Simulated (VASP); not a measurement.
**BaF2 in VASP 6.6.1, single-point calculation**

INCAR

```
ISMEAR = -1
LREAL = .FALSE.
ENCUT = 520
NSW = 0
NBANDS = 13
LCHARG = .FALSE.
NELM = 95
SIGMA = 0.02
IBRION = -1
ISIF = 2
GGA = PE
LWAVE = .FALSE.
LASPH = .TRUE.
PREC = Accurate
EDIFF = 1E-7
```

KPOINTS

```
KPOINTS created by Atomic Simulation Environment
0
Gamma
8 8 8
0 0 0
```

POSCAR

```
Ba F
 1.0000000000000000
    -0.1032387924000000    2.9939249796000000    2.9939249796000000
     2.9939249796000000   -0.1032387924000000    2.9939249796000000
     2.9939249796000000    2.9939249796000000   -0.1032387924000000
 Ba  F
   1   2
Cartesian
  0.0000000000000000 -0.0000000000000000 -0.0000000000000000
  1.5013484315669303  1.5013484315669303  1.5013484315669305
  4.3832627352330702  4.3832627352330702  4.3832627352330693
```

The recommended PBE PAW datasets give the neutral cell 24 valence electrons.

Command

```
mpirun -np 1 vasp_std
```

How does this run end, and what does it give?

It converged. Results: gap between bands v and c on the k mesh 6.98 eV; least direct gap on the k mesh 7.08 eV; pressure 6.3 GPa; largest force 0.02 eV/Å. Band v is the last that the valence electrons fill when counted band by band, and c is the next.

OSZICAR

```
N       E                     dE             d eps       ncg     rms          rms(c)
DAV:   1     0.186643648372E+03    0.18664E+03   -0.13411E+04  1690   0.173E+03
DAV:   2    -0.106078433400E+02   -0.19725E+03   -0.19486E+03  2271   0.346E+02
DAV:   3    -0.185944827873E+02   -0.79866E+01   -0.79844E+01  1901   0.885E+01
DAV:   4    -0.187489956145E+02   -0.15451E+00   -0.15450E+00  2195   0.112E+01
DAV:   5    -0.187535740906E+02   -0.45785E-02   -0.45785E-02  2338   0.143E+00    0.887E+00
DAV:   6    -0.169551320243E+02    0.17984E+01   -0.10270E+01  1690   0.322E+01    0.452E+00
DAV:   7    -0.169772287782E+02   -0.22097E-01   -0.55468E-01  1824   0.804E+00    0.241E+00
DAV:   8    -0.169974515993E+02   -0.20223E-01   -0.71160E-02  1950   0.371E+00    0.336E-01
DAV:   9    -0.170035189660E+02   -0.60674E-02   -0.24932E-02  2085   0.137E+00    0.150E-01
DAV:  10    -0.170057927855E+02   -0.22738E-02   -0.45692E-03  1765   0.643E-01    0.515E-02
DAV:  11    -0.170058410174E+02   -0.48232E-04   -0.46612E-04  2155   0.222E-01    0.247E-02
DAV:  12    -0.170058437625E+02   -0.27450E-05   -0.67860E-05  1825   0.781E-02    0.287E-03
DAV:  13    -0.170058447006E+02   -0.93806E-06   -0.36468E-06  2236   0.150E-02    0.233E-03
DAV:  14    -0.170058449500E+02   -0.24941E-06   -0.38010E-07  1800   0.593E-03    0.418E-04
DAV:  15    -0.170058450247E+02   -0.74717E-07   -0.43523E-08  1320   0.221E-03
   1 F= -.17005845E+02 E0= -.17005845E+02  d E =-.340785E-10
```

On sound settings PBE gives a gap of 6.98 eV on its mesh and a pressure of 6.3 GPa for the intended cell.

The VASP run behind this (3 atoms in its input) needed 39 s of wall time on one MPI rank of Intel Xeon Platinum 8488C. The host was shared with other jobs.
